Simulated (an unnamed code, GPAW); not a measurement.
# 1,4-diethynylbenzene between two Al chains: relaxation, then transmission at several levels

Aim: the conductance of 1,4-diethynylbenzene between two Al chains after relaxation, and whether geometry, basis or functional moves it most.

Method: unnamed-code plane waves; relaxation of the junction with the lead ends held, in the first sound run; inputs show where later runs differ, in GPAW 26.7.0 and the unnamed code.

## Step 1: Starting point

The cell holds 28 atoms: 14 Al, 10 C and 4 H. Its edges and angles: a = 10.810 Å, b = 9.000 Å, c = 43.081 Å, α = 90.0°, β = 90.0°, γ = 90.0°. Regions: left lead, 7 atoms (7 Al); channel, 14 atoms (10 C and 4 H); right lead, 7 atoms (7 Al). Vacuum lies along a and b. The structure is stacked along c, and the current runs across the ab planes.

## Step 2: Relaxing the atoms

Transmission follows bond lengths closely, so the atoms between the held lead ends are relaxed first, from a slightly shaken start that lets symmetry break.

input.yaml reads:

```yaml
crystal:
  lattice:
    - [10.8102056561, 0.0, 0.0]
    - [0.0, 9.0, 0.0]
    - [0.0, 0.0, 43.0806335337]
  atoms:
    - { symbol: Al, position: [0.5, 0.5, 0.0278547436] }
    - { symbol: Al, position: [0.5, 0.5, 0.0835642307] }
    - { symbol: Al, position: [0.5, 0.5, 0.1392737179] }
    - { symbol: Al, position: [0.5, 0.5, 0.194983205] }
    - { symbol: Al, position: [0.5, 0.5, 0.2506926921] }
    - { symbol: Al, position: [0.4966508052, 0.5004378597, 0.3062413202] }
    - { symbol: Al, position: [0.4985452221, 0.5009711253, 0.3627581609] }
    - { symbol: C, position: [0.4999693337, 0.4960697499, 0.4067322567] }
    - { symbol: C, position: [0.4987209787, 0.5033297097, 0.4340872745] }
    - { symbol: C, position: [0.5019558821, 0.4961368333, 0.468721361] }
    - { symbol: H, position: [0.6971227219, 0.4980971242, 0.4715805452] }
    - { symbol: H, position: [0.3071376582, 0.4997939683, 0.4714849825] }
    - { symbol: C, position: [0.6056155175, 0.5030672702, 0.4835584864] }
    - { symbol: C, position: [0.3900685378, 0.5058110197, 0.4826163161] }
    - { symbol: C, position: [0.6109001415, 0.5040657723, 0.5172019034] }
    - { symbol: C, position: [0.3892030221, 0.4967136982, 0.5156608122] }
    - { symbol: H, position: [0.6972768478, 0.5007393877, 0.5290089713] }
    - { symbol: H, position: [0.301133218, 0.5005185636, 0.5289148959] }
    - { symbol: C, position: [0.4978082545, 0.5001114724, 0.5310715026] }
    - { symbol: C, position: [0.4976575108, 0.5025391976, 0.5660183413] }
    - { symbol: C, position: [0.5035564089, 0.4946762833, 0.5940900161] }
    - { symbol: Al, position: [0.4970820285, 0.5022651188, 0.6364769437] }
    - { symbol: Al, position: [0.4978770661, 0.4987671972, 0.6924249347] }
    - { symbol: Al, position: [0.5, 0.5, 0.7493073079] }
    - { symbol: Al, position: [0.5, 0.5, 0.805016795] }
    - { symbol: Al, position: [0.5, 0.5, 0.8607262821] }
    - { symbol: Al, position: [0.5, 0.5, 0.9164357693] }
    - { symbol: Al, position: [0.5, 0.5, 0.9721452564] }
kpoints:
  mp_grid: { grid: [1, 1, 2] }
hamiltonian:
  xc: pbe
scf:
  occupations: { method: fermi_dirac, width: 0.1 }
relax:
  f_tol: 0.03
  max_steps: 80
  constraints: [{ sites: [0, 1, 2, 3, 4, 23, 24, 25, 26, 27] }]
```

Launch:

```sh
dft run input.yaml --threads 4 --pin off --max-ram 8192MiB --backend cpu --events-out ev --progress --plain --runs-dir out
```

Numbers of over 12 decimals in the logs are rounded to 6 here.

The log of the run:

```text
Engine: dft, aarch64-unknown-linux-gnu
Pseudopotentials: kind: paw
Pseudopotential: Al, paw, valence charge 3, recommended cutoff 420 eV (normal), Al.paw
Pseudopotential: C, paw, valence charge 4, recommended cutoff 420 eV (normal), C.paw
Pseudopotential: H, paw, valence charge 1, recommended cutoff 420 eV (normal), H.paw
Functional definition: PBE
  parameter kappa = 0.804
  parameter beta = 0.066725
  exchange = pbe_x(kappa = kappa, mu = beta*pi^2/3)
  correlation = pbe_c(beta = beta)
Crystal: 28 atoms, lattice volume = 4191.395 Å³
Basis set: ecut = 420 eV, 81853 PW (Γ), exchange–correlation on 150×128×576 points (8 copies of the dense FFT grid, shifted against one another)
Bands: 71, of which v1, the nominal top of the filled ones, is band 43 counted from 1 (42 counted from 0)
Symmetry: 1 space group operations
Space group: P1 (ITA 1), of the structure as read, at distance tolerance 1.6e-4 Å
k-points: 2
Non-local potential: Al, projectors of the file, l = 0: 2, l = 1: 2, l = 2: 1
Non-local potential: C, projectors of the file, l = 0: 2, l = 1: 2, l = 2: 1
Non-local potential: H, projectors of the file, l = 0: 2, l = 1: 1
PAW form: soft (Blöchl's): semilocal exchange-correlation on the pseudo side does not see the compensation charge
PAW one-centre angular grid: Al, 110 points (default); XC on 64 Gauss nodes
PAW one-centre angular grid: C, 110 points (default); XC on 64 Gauss nodes
PAW one-centre angular grid: H, 110 points (default); XC on 64 Gauss nodes
Initial density: superposition of atomic densities (neutral atoms: chi_scale 0, normalization atom), corrected by the library's trained network
Initial wavefunctions: pseudopotential atomic-orbital guess
Functional: x = pbe(κ = 0.804, μ = 0.219515), c = pbe(β = 0.066725)
SCF iter   1: F=—  HF=-10065.864201 eV  |F-HF|=—  |Δ(HF+E_count)|=         —  Δρ=2.04e-3  dr2=1.72e0  ethr=1.77e-3  ⟨swp⟩=21.5  Hψ=1153  notcnv=0  defer=2
preconditioner: auto → LDOS  [metal: Δε(μ)=0.213 eV  Ē_g=5.793 eV  σ=0.100 eV  W_gap=0.40  n_scr=206 (ndim 8)  ℏωp=4.8 eV  f_vac=0.693  D(μ)=19.34/eV (n_scr^D=52)  β→1.0]
SCF iter   2: F=—  HF=-10065.737949 eV  |F-HF|=—  |Δ(HF+E_count)|=   1.26e-1  Δρ=1.66e-3  dr2=8.09e-1  ethr=1.77e-3  ⟨swp⟩=4.0  Hψ=318  notcnv=0  defer=4
SCF iter   3: F=—  HF=-10065.700396 eV  |F-HF|=—  |Δ(HF+E_count)|=   3.76e-2  Δρ=1.14e-3  dr2=1.02e-1  ethr=9.41e-4  ⟨swp⟩=4.0  Hψ=313  notcnv=0  defer=2
SCF iter   4: F=—  HF=-10065.686973 eV  |F-HF|=—  |Δ(HF+E_count)|=   1.34e-2  Δρ=4.70e-4  dr2=2.35e-2  ethr=1.18e-4  ⟨swp⟩=2.0  Hψ=204  notcnv=0  defer=2
SCF iter   5: F=—  HF=-10065.683644 eV  |F-HF|=—  |Δ(HF+E_count)|=   3.33e-3  Δρ=1.47e-4  dr2=5.39e-3  ethr=2.73e-5  ⟨swp⟩=2.0  Hψ=198  notcnv=0  defer=2
SCF iter   6: F=—  HF=-10065.682884 eV  |F-HF|=—  |Δ(HF+E_count)|=   7.61e-4  Δρ=5.82e-5  dr2=7.60e-4  ethr=6.26e-6  ⟨swp⟩=1.0  Hψ=164  notcnv=0  defer=2
SCF iter   7: F=—  HF=-10065.682943 eV  |F-HF|=—  |Δ(HF+E_count)|=   5.97e-5  Δρ=3.22e-5  dr2=1.05e-4  ethr=8.84e-7  ⟨swp⟩=2.0  Hψ=205  notcnv=0  defer=2
SCF iter   8: F=-10065.682940 eV  HF=-10065.682947 eV  |F-HF|=7.17e-6  |Δ(HF+E_count)|=   3.64e-6  Δρ=1.44e-5  dr2=2.19e-5  ethr=2.62e-8  ⟨swp⟩=3.0  Hψ=558  notcnv=0
SCF 1 converged in 8 iterations: F = -10065.682940 eV  dr2 = 2.19e-5
  greatest PAW one-centre occupation: 0.712 electrons in one spin orbital (limit 2), on the C atom at site 8 (counted from 0), in its partial waves of l = 0
relax step   1: F+E_penalty+E_count = -10065.68293976 eV  Δ(F+E_penalty+E_count) = +0.000e0 eV  max|allowed force component| = 6.762e0 eV/Å  Δτ_max = 0.0000 Å  (8 SCF iters, dr2 threshold 2.25e-5 eV, accepted)
Initial density: handed on by an earlier stage of this run
Initial wavefunctions: those handed on with the density
iter 1 solved again at ethr=7.45e-4 eV; its pass at ethr=3.10e-3 eV (dr2=6.41e-1 eV) is discarded
SCF iter   1: F=—  HF=-10066.916753 eV  |F-HF|=—  |Δ(HF+E_count)|=         —  Δρ=3.71e-3  dr2=6.75e-1  ethr=7.45e-4  ⟨swp⟩=1.0  Hψ=543  notcnv=0  defer=3
preconditioner: auto → LDOS  [metal: Δε(μ)=0.027 eV  Ē_g=5.751 eV  σ=0.100 eV  W_gap=0.07  n_scr=206 (ndim 8)  ℏωp=4.7 eV  f_vac=0.687  D(μ)=21.10/eV (n_scr^D=72)  β→1.0]
SCF iter   2: F=—  HF=-10066.873307 eV  |F-HF|=—  |Δ(HF+E_count)|=   4.34e-2  Δρ=2.11e-3  dr2=3.43e-1  ethr=7.45e-4  ⟨swp⟩=3.0  Hψ=287  notcnv=0  defer=3
SCF iter   3: F=—  HF=-10066.786764 eV  |F-HF|=—  |Δ(HF+E_count)|=   8.65e-2  Δρ=6.39e-4  dr2=2.62e-2  ethr=3.99e-4  ⟨swp⟩=2.0  Hψ=298  notcnv=0  defer=4
SCF iter   4: F=—  HF=-10066.780993 eV  |F-HF|=—  |Δ(HF+E_count)|=   5.77e-3  Δρ=1.80e-4  dr2=1.98e-3  ethr=3.05e-5  ⟨swp⟩=2.0  Hψ=206  notcnv=0  defer=4
SCF iter   5: F=—  HF=-10066.780929 eV  |F-HF|=—  |Δ(HF+E_count)|=   6.39e-5  Δρ=7.39e-5  dr2=6.19e-4  ethr=2.30e-6  ⟨swp⟩=2.0  Hψ=198  notcnv=0  defer=4
SCF iter   6: F=—  HF=-10066.780976 eV  |F-HF|=—  |Δ(HF+E_count)|=   4.70e-5  Δρ=3.97e-5  dr2=1.78e-4  ethr=7.19e-7  ⟨swp⟩=2.0  Hψ=156  notcnv=0  defer=4
SCF iter   7: F=-10066.780951 eV  HF=-10066.780993 eV  |F-HF|=4.19e-5  |Δ(HF+E_count)|=   1.70e-5  Δρ=2.57e-5  dr2=6.72e-5  ethr=1.16e-7  ⟨swp⟩=3.0  Hψ=536  notcnv=0
SCF 2 converged in 7 iterations: F = -10066.780951 eV  dr2 = 6.72e-5
  greatest PAW one-centre occupation: 0.700 electrons in one spin orbital (limit 2), on the C atom at site 8 (counted from 0), in its partial waves of l = 0
relax step   2: F+E_penalty+E_count = -10066.78095112 eV  Δ(F+E_penalty+E_count) = -1.098e0 eV  max|allowed force component| = 3.072e0 eV/Å  Δτ_max = 0.0920 Å  (7 SCF iters, dr2 threshold 1.00e-4 eV, accepted)
iter 1 solved again at ethr=3.68e-4 eV; its pass at ethr=3.10e-3 eV (dr2=3.16e-1 eV) is discarded
SCF iter   1: F=—  HF=-10067.122973 eV  |F-HF|=—  |Δ(HF+E_count)|=         —  Δρ=2.31e-3  dr2=2.64e-1  ethr=3.68e-4  ⟨swp⟩=1.0  Hψ=531  notcnv=0  defer=4
preconditioner: auto → LDOS  [metal: Δε(μ)=0.026 eV  Ē_g=5.764 eV  σ=0.100 eV  W_gap=0.06  n_scr=206 (ndim 8)  ℏωp=4.7 eV  f_vac=0.687  D(μ)=21.70/eV (n_scr^D=72)  β→1.0]
SCF iter   2: F=—  HF=-10067.099752 eV  |F-HF|=—  |Δ(HF+E_count)|=   2.32e-2  Δρ=1.52e-3  dr2=1.50e-1  ethr=3.07e-4  ⟨swp⟩=2.0  Hψ=274  notcnv=0  defer=4
SCF iter   3: F=—  HF=-10067.072018 eV  |F-HF|=—  |Δ(HF+E_count)|=   2.77e-2  Δρ=5.55e-4  dr2=2.00e-2  ethr=1.74e-4  ⟨swp⟩=2.0  Hψ=267  notcnv=0  defer=4
SCF iter   4: F=—  HF=-10067.068178 eV  |F-HF|=—  |Δ(HF+E_count)|=   3.84e-3  Δρ=9.40e-5  dr2=1.23e-3  ethr=2.33e-5  ⟨swp⟩=2.0  Hψ=230  notcnv=0  defer=4
SCF iter   5: F=—  HF=-10067.068222 eV  |F-HF|=—  |Δ(HF+E_count)|=   4.40e-5  Δρ=4.73e-5  dr2=3.99e-4  ethr=1.43e-6  ⟨swp⟩=2.0  Hψ=188  notcnv=0  defer=4
[...]
relax step   8: F+E_penalty+E_count = -10067.52730819 eV  Δ(F+E_penalty+E_count) = -7.145e-2 eV  max|allowed force component| = 1.678e-1 eV/Å  Δτ_max = 0.1958 Å  (6 SCF iters, dr2 threshold 2.74e-5 eV, accepted)
relax step   9: F+E_penalty+E_count = -10067.55823712 eV  Δ(F+E_penalty+E_count) = -3.093e-2 eV  max|allowed force component| = 5.526e-2 eV/Å  Δτ_max = 0.2000 Å  (7 SCF iters, dr2 threshold 1.47e-5 eV, accepted)
relax step  10: F+E_penalty+E_count = -10067.56076494 eV  Δ(F+E_penalty+E_count) = -2.528e-3 eV  max|allowed force component| = 1.409e-1 eV/Å  Δτ_max = 0.1098 Å  (10 SCF iters, accepted)
relax step  11: F+E_penalty+E_count = -10067.56349869 eV  Δ(F+E_penalty+E_count) = -2.734e-3 eV  max|allowed force component| = 5.193e-2 eV/Å  Δτ_max = 0.0567 Å  (7 SCF iters, dr2 threshold 2.15e-6 eV, accepted)
relax step  12: F+E_penalty+E_count = -10067.56521933 eV  Δ(F+E_penalty+E_count) = -1.721e-3 eV  max|allowed force component| = 2.890e-2 eV/Å  Δτ_max = 0.0851 Å  (9 SCF iters, accepted)
relax step  13: F+E_penalty+E_count = -10067.56665678 eV  Δ(F+E_penalty+E_count) = -1.437e-3 eV  max|allowed force component| = 3.413e-2 eV/Å  Δτ_max = 0.1833 Å  (10 SCF iters, accepted)
relax step  14: F+E_penalty+E_count = -10067.56744883 eV  Δ(F+E_penalty+E_count) = -7.921e-4 eV  max|allowed force component| = 2.916e-2 eV/Å  Δτ_max = 0.0531 Å  (8 SCF iters, accepted)
relax step  15: F+E_penalty+E_count = -10067.56820445 eV  Δ(F+E_penalty+E_count) = -7.556e-4 eV  max|allowed force component| = 1.869e-2 eV/Å  Δτ_max = 0.0809 Å  (8 SCF iters, accepted)
SCF iter   1: F=—  HF=-10067.574297 eV  |F-HF|=—  |Δ(HF+E_count)|=         —  Δρ=8.36e-4  dr2=2.53e-2  ethr=4.15e-4  ⟨swp⟩=3.0  Hψ=332  notcnv=0  defer=4
preconditioner: auto → LDOS  [metal: Δε(μ)=0.065 eV  Ē_g=5.642 eV  σ=0.100 eV  W_gap=0.16  n_scr=206 (ndim 8)  ℏωp=4.7 eV  f_vac=0.684  D(μ)=19.28/eV (n_scr^D=52)  β→1.0]
SCF iter   2: F=—  HF=-10067.572489 eV  |F-HF|=—  |Δ(HF+E_count)|=   1.81e-3  Δρ=4.43e-4  dr2=1.43e-2  ethr=2.94e-5  ⟨swp⟩=2.0  Hψ=240  notcnv=0  defer=4
SCF iter   3: F=—  HF=-10067.568975 eV  |F-HF|=—  |Δ(HF+E_count)|=   3.51e-3  Δρ=1.58e-4  dr2=1.91e-3  ethr=1.66e-5  ⟨swp⟩=2.0  Hψ=200  notcnv=0  defer=4
SCF iter   4: F=—  HF=-10067.568805 eV  |F-HF|=—  |Δ(HF+E_count)|=   1.70e-4  Δρ=5.93e-5  dr2=2.80e-4  ethr=2.23e-6  ⟨swp⟩=2.0  Hψ=204  notcnv=0  defer=4
SCF iter   5: F=—  HF=-10067.568806 eV  |F-HF|=—  |Δ(HF+E_count)|=   1.33e-6  Δρ=1.87e-5  dr2=3.29e-5  ethr=3.25e-7  ⟨swp⟩=2.0  Hψ=202  notcnv=0  defer=4
SCF iter   6: F=—  HF=-10067.568613 eV  |F-HF|=—  |Δ(HF+E_count)|=   1.93e-4  Δρ=1.10e-5  dr2=9.31e-6  ethr=3.83e-8  ⟨swp⟩=2.0  Hψ=221  notcnv=0  defer=4
SCF iter   7: F=—  HF=-10067.568615 eV  |F-HF|=—  |Δ(HF+E_count)|=   1.76e-6  Δρ=4.22e-6  dr2=1.31e-6  ethr=1.08e-8  ⟨swp⟩=2.0  Hψ=212  notcnv=0  defer=4
SCF iter   8: F=—  HF=-10067.568616 eV  |F-HF|=—  |Δ(HF+E_count)|=   5.43e-7  Δρ=1.22e-6  dr2=1.62e-7  ethr=1.52e-9  ⟨swp⟩=2.0  Hψ=224  notcnv=0  defer=4
SCF iter   9: F=-10067.568616 eV  HF=-10067.568616 eV  |F-HF|=2.31e-9  |Δ(HF+E_count)|=   1.08e-7  Δρ=5.71e-7  dr2=2.92e-8  ethr=1.16e-10  ⟨swp⟩=5.0  Hψ=424  notcnv=0
SCF 16 converged in 9 iterations: F = -10067.568616 eV  dr2 = 2.92e-8
relax step  16: F+E_penalty+E_count = -10067.56861588 eV  Δ(F+E_penalty+E_count) = -4.114e-4 eV  max|allowed force component| = 1.998e-2 eV/Å  Δτ_max = 0.1035 Å  (9 SCF iters, accepted)
SCF converged after 9 iterations
Free energy (F): -10067.568616 eV
Harris-Foulkes:  -10067.568616 eV  (|F-HF|=2.31e-9)
Internal energy: -10066.932193 eV  (E = F + TS)
E sigma→0 (E₀):  -10067.250404 eV
Entropy (-TS):   -0.636423 eV (-22.729 meV/atom)
Fermi energy:    -3.120422 eV
--- Per-component energies (eV) ---
  E_band       = -767.044897
  E_kinetic    = 1206.179865
  E_local      = -12400.762702  (includes V_loc(G=0)·N_el)
  E_nonlocal   = 441.247267
  E_hartree    = 5542.479228
  E_xc         = -1022.096162
  E_vxc        = -976.834689  (∫ρ·V_xc dr)
  E_paw        = -7538.236692  (= ΣΔE_a)
  E_vpaw       = -121.826385  (= ΣTr[D̂ρ^β])
  E_aug_tail   = -0.005424  (compensation charges beyond the density's cutoff)
  E_ewald      = 3704.262428
  E_smearing   = -0.636423  (= −TS)
  E_closure    = -0.000000  (closes the sum)
  Σ components = -10067.568616   (vs F -10067.568616, Δ=0.00e0)
--- Forces (eV/Å), atoms counted from 1 ---
  atom   1  Al    -0.01771642     0.00124857    -0.02915216
  atom   2  Al    -0.00469729    -0.00507894    -0.03074939
  atom   3  Al     0.06551634     0.02191083    -0.01192937
  atom   4  Al    -0.14613302    -0.04530513    -0.36408725
  atom   5  Al     0.10430092     0.02542358     1.17173555
  atom   6  Al    -0.00129119    -0.00032446     0.00540282
  atom   7  Al    -0.00257869    -0.00117210    -0.00541720
  atom   8  C      0.00249778     0.00190231     0.00930687
  atom   9  C     -0.00115327    -0.00455330    -0.01978554
  atom  10  C      0.00181991     0.01846321     0.00934297
  atom  11  H     -0.00283807     0.00096854    -0.00449251
  atom  12  H      0.00413403     0.00039913    -0.00441199
  atom  13  C     -0.01325658    -0.00845116     0.00925790
  atom  14  C      0.00988041    -0.00749409     0.01067730
  atom  15  C      0.00769886     0.00059014     0.00905811
  atom  16  C     -0.00840107     0.00011706     0.00510502
  atom  17  H      0.00780683     0.00233977    -0.00482070
  atom  18  H     -0.00584010     0.00266322    -0.00450324
  atom  19  C      0.00264891    -0.00281033     0.00975927
  atom  20  C      0.00635416    -0.00711615    -0.01998128
  atom  21  C     -0.01513549     0.01474077    -0.00368410
  atom  22  Al     0.01293963    -0.00950950     0.00932333
  atom  23  Al    -0.00479127     0.00383264    -0.00821023
  atom  24  Al    -0.09904202     0.04032749    -1.16890761
  atom  25  Al     0.13617038    -0.06790598     0.36004745
  atom  26  Al    -0.06021048     0.03215495     0.01039626
  atom  27  Al     0.00357783    -0.00603115     0.03195932
  atom  28  Al     0.01771432    -0.00138938     0.02880523
  max |Σ_I F_I| component: 5.94e-5 eV/Å
--- Relaxed structure (16 steps of the walk, 16 accepted, 0 SCFs on fresh bases) ---
  F+E_penalty+E_count = -10067.56861588 eV   max|allowed force component| = 1.998e-2 eV/Å
  atoms:
    - { symbol: Al, position: [0.500000, 0.5, 0.027855] }
    - { symbol: Al, position: [0.500000, 0.5, 0.083564] }
    - { symbol: Al, position: [0.500000, 0.5, 0.139274] }
    - { symbol: Al, position: [0.500000, 0.5, 0.194983] }
    - { symbol: Al, position: [0.500000, 0.5, 0.250693] }
    - { symbol: Al, position: [0.402417, 0.460424, 0.306018] }
    - { symbol: Al, position: [0.517397, 0.503211, 0.360201] }
    - { symbol: C, position: [0.492609, 0.487209, 0.404725] }
    - { symbol: C, position: [0.494771, 0.487200, 0.433512] }
    - { symbol: C, position: [0.496337, 0.486426, 0.466619] }
    - { symbol: H, position: [0.696091, 0.481950, 0.470586] }
    - { symbol: H, position: [0.297094, 0.490829, 0.471928] }
    - { symbol: C, position: [0.609121, 0.483846, 0.483361] }
    - { symbol: C, position: [0.385398, 0.488817, 0.484113] }
    - { symbol: C, position: [0.610812, 0.483432, 0.515614] }
    - { symbol: C, position: [0.387213, 0.488696, 0.516370] }
    - { symbol: H, position: [0.698982, 0.481123, 0.527853] }
    - { symbol: H, position: [0.300349, 0.490583, 0.529190] }
    - { symbol: C, position: [0.499932, 0.486032, 0.533117] }
    - { symbol: C, position: [0.501684, 0.486005, 0.566245] }
    - { symbol: C, position: [0.504368, 0.484741, 0.595029] }
    - { symbol: Al, position: [0.481211, 0.507670, 0.639500] }
    - { symbol: Al, position: [0.589604, 0.442430, 0.693727] }
    - { symbol: Al, position: [0.500000, 0.5, 0.749307] }
    - { symbol: Al, position: [0.500000, 0.5, 0.805017] }
    - { symbol: Al, position: [0.500000, 0.5, 0.860726] }
    - { symbol: Al, position: [0.500000, 0.5, 0.916436] }
    - { symbol: Al, position: [0.500000, 0.5, 0.972145] }
```

The job ended after 2.3 min (4 threads of Arm Neoverse V2, shared host; peak memory 4 GiB; 9 min of CPU time).

Relaxation path:

```tsv
step	energy less that of the first step (eV)	largest force component (eV/Å)
1	0.0000	6.7622
2	-1.0980	3.0722
3	-1.3852	0.4012
4	-1.4492	0.3749
5	-1.5417	0.3737
6	-1.6556	0.3167
7	-1.7729	0.2290
8	-1.8444	0.1678
9	-1.8753	0.0553
10	-1.8778	0.1409
11	-1.8806	0.0519
12	-1.8823	0.0289
13	-1.8837	0.0341
14	-1.8845	0.0292
15	-1.8853	0.0187
16	-1.8857	0.0200
```

The atoms that moved most (Å):

```tsv
atom	dx	dy	dz	length
Al23	0.992	-0.507	0.056	1.115
Al6	-1.019	-0.360	-0.010	1.081
Al7	0.204	0.020	-0.110	0.233
Al22	-0.172	0.049	0.130	0.221
C15	-0.001	-0.186	-0.068	0.198
H17	0.018	-0.177	-0.050	0.184
C13	0.038	-0.173	-0.008	0.177
C14	-0.050	-0.153	0.064	0.173
```

This step gave:

| Item | Value |
| --- | --- |
| free energy | -10067.5686 eV |
| smearing term TS | 0.6364 eV |
| symmetry operations | 1 |

The relaxation lowered the energy of the cell by 1.89 eV.

[end of part 1 of 4]

[Logs are printed without paths, hosts, clocks, repeated set-up lines and the standing remarks that a program may print on its own settings, such as how far it seeks lower states.]

[Hosts, paths, dates, database ids (printed as entryN), source tags and the programs' standing remarks are cut or masked in the printed files.]
